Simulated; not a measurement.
Start of a relaxation of BeSe:

```cif
data_structure
_symmetry_space_group_name_H-M 'Pnma'
_symmetry_Int_Tables_number 62
_cell_length_a 5.8215
_cell_length_b 3.3803
_cell_length_c 6.6268
_cell_angle_alpha 90.000
_cell_angle_beta 90.000
_cell_angle_gamma 90.000
_cell_volume 130.40
loop_
_atom_site_label
_atom_site_type_symbol
_atom_site_symmetry_multiplicity
_atom_site_Wyckoff_symbol
_atom_site_fract_x
_atom_site_fract_y
_atom_site_fract_z
_atom_site_occupancy
Be1 Be 4 c 0.80826 0.75000 0.93643 1
Se1 Se 4 c 0.99544 0.75000 0.29662 1
```

The calculation used an electronic-structure code, DFT PBE, scalar-relativistic, plane waves, PAW. Cutoff 420 eV, Gaussian smearing, Γ-centred meshes. Cell and atoms relax first on a coarse mesh, the cell is then made exact in the group found at 0.06 to 0.08 Å, and last on a converged mesh; the steps can't lower the symmetry of their start. No spin polarisation.

A guess keeps its type if space group and coordination stay and the shape of the cell changes little (axis ratios within about 15 %, angles within 6°); the volume may change.

**Question.** Will the relaxed cell still be of the starting type?

**Answer.** It doesn't keep its type. The symmetry stays Pnma (No. 62). The volume per atom grows by 17.2 %, from 16.3 to 19.1 Å³. The shortest distance goes from 2.54 Å (Be–Se) to 2.22 Å (Be–Se). Counting neighbours within 15 % of an atom's shortest distance, the start has Be 6, Se 6 and the end Be 4, Se 4. In detail, at the end around Be lie 4 Se at 2.22–2.28 Å and 2 Be at 2.88 Å; Se has 4 Be at 2.22–2.28 Å.

```cif
data_structure
_symmetry_space_group_name_H-M 'Pnma'
_symmetry_Int_Tables_number 62
_cell_length_a 6.4790
_cell_length_b 3.7111
_cell_length_c 6.3573
_cell_angle_alpha 90.000
_cell_angle_beta 90.000
_cell_angle_gamma 90.000
_cell_volume 152.86
loop_
_atom_site_label
_atom_site_type_symbol
_atom_site_symmetry_multiplicity
_atom_site_Wyckoff_symbol
_atom_site_fract_x
_atom_site_fract_y
_atom_site_fract_z
_atom_site_occupancy
Be1 Be 4 c 0.85664 0.75000 0.09248 1
Se1 Se 4 c 0.20857 0.75000 0.09174 1
```

The last run used a 4×6×4 mesh (in the run's order of axes) for its 8-atom cell and Gaussian smearing of 0.02 eV. Symmetry constrained the relaxation, so the result can be a saddle point. Another cell of the same search, in F-43m, lies 104 meV/atom lower, so this cell isn't the stable form at this level.

Run times: 3 of the runs behind this (PBE cell relaxation; inputs of 2 to 8 atoms) needed 3.1 s to 2 min of wall time each, on one thread of Intel Xeon Platinum 8259CL (Skylake/Cascade Lake). Launch command: `dft run input.yaml --threads 1 --pin off --max-ram 2560MiB --backend cpu --events-out ev --progress --plain --runs-dir out`. The hosts were shared, and the program was a development build.
